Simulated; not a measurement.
input.yaml

```yaml
crystal:
  lattice:
    - [2.7849040521, 0.0, 0.0]
    - [-1.392452026, 2.4117976562, 0.0]
    - [0.0, 0.0, 9.129503467]
  atoms:
    - { symbol: Al, position: [1.0, 0.0, 0.0] }
    - { symbol: Al, position: [1.0, 0.0, 0.5] }
    - { symbol: Al, position: [0.3333333333, 0.6666666667, 0.25] }
    - { symbol: Al, position: [0.6666666667, 0.3333333333, 0.75] }
hamiltonian:
  xc: r2scan
  pseudopotentials:
    kind: paw
    paw:
      Al: "pseudopotentials/Al.paw"
basis:
  ecutwfc: 500
  fft_grid_basis: typed
kpoints:
  mp_grid: { grid: [14, 14, 4], shift: [0, 0, 0] }
magnetization:
  spin_polarized: false
scf:
  occupations: { method: fermi_dirac, width: 0.1 }
  lower_state_search: "off"
output:
  stress: true
```

Terminal output

```
Engine: dft, x86_64-unknown-linux-gnu
Pseudopotentials: kind: paw
Pseudopotential: Al, paw, valence charge 3, recommended cutoff 500 eV (meta_gga) 
Functional definition: r2SCAN
  parameter k0 = 0.174
  parameter k1 = 0.065
  parameter a1 = 4.9479
  exchange = r2scan_x(k0 = k0, k1 = k1, a1 = a1)
  correlation = r2scan_c
Crystal: 4 atoms, lattice volume = 61.319 Å³
Basis set: ecut = 500 eV, 1557 PW (Γ), exchange–correlation on 96×96×288 points (64 copies of the dense FFT grid, shifted against one another)
Bands: 10, of which v1, the nominal top of the filled ones, is band 6 counted from 1 (5 counted from 0)
Symmetry: 24 space group operations
Space group: P63/mmc (ITA 194), of the structure as read, at distance tolerance 3.9e-5 Å
k-points: 72 of 784
Non-local potential: Al, projectors of the file, l = 0: 2, l = 1: 2, l = 2: 1
PAW form: soft (Blöchl's): semilocal exchange-correlation on the pseudo side does not see the compensation charge
PAW frozen core: Al, regenerated for the run's functional (the file was generated under x = pbe(κ = 0.804, μ = 0.2195149727645171), c = pbe(β = 0.06672455060314922))
PAW one-centre angular grid: Al, 302 points (default); XC on 160 Gauss nodes
Initial density: superposition of atomic densities (neutral atoms: chi_scale 0, normalization atom), corrected by the library's trained network
Initial wavefunctions: pseudopotential atomic-orbital guess
Functional: x = r2scan, c = r2scan; τ floored in thin density (d = 2e-4 eV/Å³)
SCF iter   1: F=-2161.566229 eV  HF=-2161.544360 eV  |F-HF|=2.19e-2  |Δ(HF+E_count)|=         —  Δρ=3.27e-3  dr2=6.66e-3  dr2_τ=2.26e-2  ethr=1.77e-3  ⟨swp⟩=7.1  Hψ=13971  notcnv=0  defer=7
automatic band count: the SCF goes on with 14 bands, as 10 were too few: the levels above may hold too much charge
SCF iter   2: F=-2161.568867 eV  HF=-2161.569996 eV  |F-HF|=1.13e-3  |Δ(HF+E_count)|=   2.56e-2  Δρ=2.84e-3  dr2=5.16e-3  dr2_τ=1.56e-5  ethr=5.55e-5  ⟨swp⟩=2.0  Hψ=2495  notcnv=0  defer=99
SCF iter   3: F=-2161.568948 eV  HF=-2161.568935 eV  |F-HF|=1.25e-5  |Δ(HF+E_count)|=   1.06e-3  Δρ=4.19e-4  dr2=9.15e-5  dr2_τ=4.68e-6  ethr=4.30e-5  ⟨swp⟩=1.0  Hψ=909  notcnv=0  defer=99
SCF iter   4: F=-2161.568954 eV  HF=-2161.568948 eV  |F-HF|=6.77e-6  |Δ(HF+E_count)|=   1.23e-5  Δρ=1.96e-4  dr2=1.96e-5  dr2_τ=4.19e-7  ethr=7.62e-7  ⟨swp⟩=1.6  Hψ=1124  notcnv=0  defer=99
SCF iter   5: F=-2161.568950 eV  HF=-2161.568959 eV  |F-HF|=9.63e-6  |Δ(HF+E_count)|=   1.19e-5  Δρ=6.96e-5  dr2=1.20e-5  dr2_τ=4.77e-8  ethr=1.63e-7  ⟨swp⟩=2.0  Hψ=1173  notcnv=0  defer=99
SCF iter   6: F=-2161.568956 eV  HF=-2161.568956 eV  |F-HF|=6.94e-8  |Δ(HF+E_count)|=   3.26e-6  Δρ=1.77e-5  dr2=2.23e-7  dr2_τ=7.27e-10  ethr=9.99e-8  ⟨swp⟩=2.1  Hψ=1165  notcnv=0  defer=99
SCF iter   7: F=-2161.568956 eV  HF=-2161.568956 eV  |F-HF|=7.16e-10  |Δ(HF+E_count)|=   6.22e-8  Δρ=2.22e-6  dr2=2.74e-9  dr2_τ=3.92e-11  ethr=8.33e-10  ⟨swp⟩=3.6  Hψ=2326  notcnv=0
SCF 1 converged in 7 iterations: F = -2161.568956 eV  dr2 = 2.74e-9
SCF converged after 7 iterations
Free energy (F): -2161.568956 eV
Harris-Foulkes:  -2161.568956 eV  (|F-HF|=7.16e-10)
Internal energy: -2161.523573 eV  (E = F + TS)
E sigma→0 (E₀):  -2161.546265 eV
Entropy (-TS):   -0.045383 eV (-11.346 meV/atom)
Fermi energy:    8.764941 eV
--- Per-component energies (eV) ---
  E_band       = 46.008570
  E_kinetic    = 96.571389
  E_local      = 45.499693  (includes V_loc(G=0)·N_el)
  E_nonlocal   = 38.974698
  E_hartree    = 0.541071
  E_xc         = -148.757185
  E_vxc        = -127.141100  (∫ρ·V_xc dr)
  E_paw        = -1892.759863  (= ΣΔE_a)
  E_vpaw       = -13.930567  (= ΣTr[D̂ρ^β])
  E_aug_tail   = -0.000003  (compensation charges beyond the density's cutoff)
  E_vtau       = 4.952293  (kinetic-family band-sum trace: ∫τ·v_τ [+ j·A + Jᵃ·Aᵃ] dr)
  E_ewald      = -301.352940
  E_core_change = -0.240432  (= ΣΔE_core)
  E_smearing   = -0.045383  (= −TS)
  E_closure    = 0.000000  (closes the sum)
  Σ components = -2161.568956   (vs F -2161.568956, Δ=0.00e0)
--- Stress (GPa, compression-positive) ---
        3.761787       0.000000       0.000000
        0.000000       3.761787       0.000000
        0.000000       0.000000       4.718619
  P = ⅓ Tr σ = 4.0807 GPa (40.807 kbar)
```

Launched by

```sh
dft run input.yaml --threads 1 --pin off --max-ram 3584MiB --backend cpu --events-out ev --progress --plain --runs-dir out
```

On 1 thread of Intel(R) Xeon(R) Platinum 8259CL CPU @ 2.50GHz (Skylake/Cascade Lake) (shared host) this took about 13 s of wall time and 13 s of CPU time.
